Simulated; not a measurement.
Method: DFT PBE, scalar-relativistic, plane waves, PAW. All cells share a 420 eV cutoff and Γ-centred k meshes spaced about 0.3 Å⁻¹ or finer (0.25 for metals, 2π included). No spin polarisation.

All energies are static (0 K, no zero-point motion).

Two forms of HfH3Cl were relaxed alike.

1.

```cif
data_structure
_symmetry_space_group_name_H-M 'P1'
_symmetry_Int_Tables_number 1
_cell_length_a 3.1622
_cell_length_b 3.7299
_cell_length_c 6.8691
_cell_angle_alpha 99.794
_cell_angle_beta 97.763
_cell_angle_gamma 90.012
_cell_volume 79.08
loop_
_atom_site_label
_atom_site_type_symbol
_atom_site_symmetry_multiplicity
_atom_site_Wyckoff_symbol
_atom_site_fract_x
_atom_site_fract_y
_atom_site_fract_z
_atom_site_occupancy
Hf1 Hf 1 a 0.99988 0.98777 0.10149 1
H1 H 1 a 0.03231 0.52286 0.21188 1
H2 H 1 a 0.55489 0.96409 0.28891 1
H3 H 1 a 0.49509 0.26778 0.08501 1
Cl1 Cl 1 a 0.41783 0.69750 0.82271 1
```

2.

```cif
data_structure
_symmetry_space_group_name_H-M 'Cmcm'
_symmetry_Int_Tables_number 63
_cell_length_a 3.4278
_cell_length_b 12.6042
_cell_length_c 7.0768
_cell_angle_alpha 90.000
_cell_angle_beta 90.000
_cell_angle_gamma 90.000
_cell_volume 305.75
loop_
_atom_site_label
_atom_site_type_symbol
_atom_site_symmetry_multiplicity
_atom_site_Wyckoff_symbol
_atom_site_fract_x
_atom_site_fract_y
_atom_site_fract_z
_atom_site_occupancy
Hf1 Hf 4 a 0.00000 0.00000 0.00000 1
H1 H 4 c 0.00000 0.07501 0.75000 1
H2 H 8 f 0.00000 0.42405 0.06229 1
Cl1 Cl 4 c 0.50000 0.35632 0.75000 1
```

Question: Which would you expect to be lower, and how large is the difference?

Answer: Cell 1 is lower, by 29 meV/atom. Cell 1 has space group P1 (No. 1), 15.8 Å³/atom and a gap of 1.98 eV on its mesh; cell 2 has space group Cmcm (No. 63), 15.3 Å³/atom and no gap. In cell 1, Hf has 6 H at 1.91–2.04 Å, 2 Cl at 2.56 Å, 2 H at 3.10 Å and 2 Hf at 3.16 Å; around H on its first site lie 2 H at 1.97 Å, 2 Hf at 2.00–2.01 Å and 2 H at 2.28 Å; Cl is surrounded by 2 H at 2.53–2.60 Å and 2 Hf at 2.56 Å; 2 more sites not described. In cell 2, Hf has 6 H at 2.01 Å and 2 Cl at 2.53 Å; H on a site of symmetry m2m has 2 Hf at 2.01 Å, 4 H at 2.17 Å and 1 Cl at 2.76 Å; around Cl lie 2 Hf at 2.53 Å, 1 H at 2.76 Å and 4 H at 2.92 Å; 1 more site not described. Both come from trial cells of a structure search, whose lowest cell (P1, 13.3 Å³/atom) lies 69 meV/atom below the lower of the two.

Weakly bound directions are ill-defined at this level, which has no dispersion term (P1, Cmcm), and this can change margins and order among such cells. These runs have no spin–orbit coupling, which can matter for Hf. Kohn–Sham gaps at this level usually fall short of measured ones. The zero gap of Cmcm may come from the functional, which often closes small gaps, or the cell may be a true semimetal. With hydrogen, zero-point motion can shift such differences by 10 meV/atom or more. With atoms moved at random, cell 1 came back. Cell 2 had no clear such test and can be a saddle point. Some structure types and database cells were kept out of the candidates from the start, so a known form may be missing.

Time and hardware: 3 of the runs behind this (PBE cell relaxation; inputs of 5 to 10 atoms) needed 2.1 to 15 min of wall time each, on one thread of Intel Xeon 6975P-C (Granite Rapids). Launch command: `dft run input.yaml --threads 1 --pin off --max-ram 2560MiB --backend cpu --events-out ev --progress --plain --runs-dir out`. The hosts were shared with other jobs. The program was a development build.
